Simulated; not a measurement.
# Single run: LuClO

The input file (plane waves):

```yaml
crystal:
  lattice:
    - [3.556653, 0.0, 0.0]
    - [0.0, 3.556653, 0.0]
    - [0.0, 0.0, 8.470153]
  atoms:
    - { symbol: Lu, position: [0.75, 0.75, 0.38386] }
    - { symbol: Lu, position: [0.25, 0.25, 0.61614] }
    - { symbol: Cl, position: [0.25, 0.25, 0.17918] }
    - { symbol: Cl, position: [0.75, 0.75, 0.82082] }
    - { symbol: O, position: [0.75, 0.25, 0.5] }
    - { symbol: O, position: [0.25, 0.75, 0.5] }
  symmetry: { detect: false }
kpoints:
  mp_grid: { grid: [5, 5, 2], shift: [0, 0, 0] }
magnetization:
  spin_polarized: false
scf:
  occupations: { method: fermi_dirac }
  algorithm: direct_min
hamiltonian:
  pseudopotentials: { kind: paw }
  xc: r2scan
basis:
  ecutwfc: 500
output:
  forces: true
  stress: true
  eigenvalues: true
```

Run with:

```bash
dft run input.yaml --threads 1 --pin off --max-ram 2560MiB --backend cpu --events-out ev --progress --plain --runs-dir out
```

Origin of the cell: a known structure type with other elements, at an estimated volume, so it need not be a known compound.

The smearing width isn't typed, so it takes its default of 0.1 eV.

Output (shortened):

```
SCF iter   1: F=—  HF=-32804.777780 eV  Δρ=9.99e-3  dr2=6.56e-2  dr2_τ=3.30e-1
SCF iter   2: F=—  HF=-32805.085923 eV  Δρ=1.25e-2  dr2=9.94e-2  dr2_τ=1.58e-2  defer=1
SCF iter   3: F=—  HF=-32804.908617 eV  Δρ=3.00e-3  dr2=8.55e-3  dr2_τ=5.12e-4  defer=1
SCF iter   4: F=—  HF=-32804.905298 eV  Δρ=3.77e-4  dr2=1.60e-4  dr2_τ=1.22e-5
SCF iter   5: F=—  HF=-32804.905253 eV  Δρ=9.47e-5  dr2=6.98e-6  dr2_τ=8.46e-7
SCF iter   6: F=—  HF=-32804.905249 eV  Δρ=2.46e-5  dr2=5.38e-7  dr2_τ=6.15e-8
SCF iter   7: F=-32804.905248 eV  HF=-32804.905248 eV  Δρ=5.45e-6  dr2=2.81e-8  dr2_τ=2.94e-9
SCF 1 converged in 7 iterations: F = -32804.905248 eV  dr2 = 2.81e-8
SCF converged after 7 iterations
Stability not checked: this state was not tested for a lower state beside it, because a direct minimisation reached the state, and no test of it is asked (direct_minimisation; see scf.lower_state_search)
Free energy (F): -32804.905248 eV
Harris-Foulkes:  -32804.905248 eV  (|F-HF|=4.44e-8)
Internal energy: -32804.905248 eV  (E = F + TS)
E sigma→0 (E₀):  -32804.905248 eV
Fermi energy:    10.600254 eV
--- Per-component energies (eV) ---
  E_band       = -170.689332
  E_kinetic    = 1538.487768
  E_local      = -23722.041374  (includes V_loc(G=0)·N_el)
  E_nonlocal   = 1296.889391
  E_hartree    = 10540.978910
  E_xc         = -793.535335
  E_vxc        = -1077.950925  (∫ρ·V_xc dr)
  E_paw        = -16425.510859  (= ΣΔE_a)
  E_vpaw       = 652.306685  (= ΣTr[D̂ρ^β])
  E_aug_tail   = 0.002376  (compensation charges beyond the density's cutoff)
  E_vtau       = 59.670883  (kinetic-family band-sum trace: ∫τ·v_τ [+ j·A + Jᵃ·Aᵃ] dr)
  E_ewald      = -5241.194476
  E_core_change = 1.018351  (= ΣΔE_core)
  E_smearing   = -0.000000  (= −TS)
  Σ components = -32804.905248   (vs F -32804.905248, Δ=0.00e0)
--- Forces (eV/Å), atoms counted from 1 ---
  atom   1  Lu    -0.000002    -0.000001    -5.933998
  atom   2  Lu     0.000001    -0.000001     5.934011
  atom   3  Cl    -0.000001    -0.000001     0.844145
  atom   4  Cl     0.000000    -0.000000    -0.844145
  atom   5  O      0.000000    -0.000000     0.000001
  atom   6  O     -0.000000    -0.000000     0.000001
  max |Σ_I F_I| component: 1.47e-5 eV/Å
--- Stress (GPa, compression-positive) ---
       21.581662      -0.000000      -0.000002
       -0.000000      21.581661      -0.000001
       -0.000002      -0.000001      10.412237
  P = ⅓ Tr σ = 17.8585 GPa (178.585 kbar)
```

Caveats: no spin-orbit coupling, though heavy elements are present; the given cell is far from equilibrium, with atoms too close or a volume far off.

Time: 120 s on 1 thread of Arm Neoverse V1, on a shared host, peak memory 0.69 GiB, from the program's own first density.
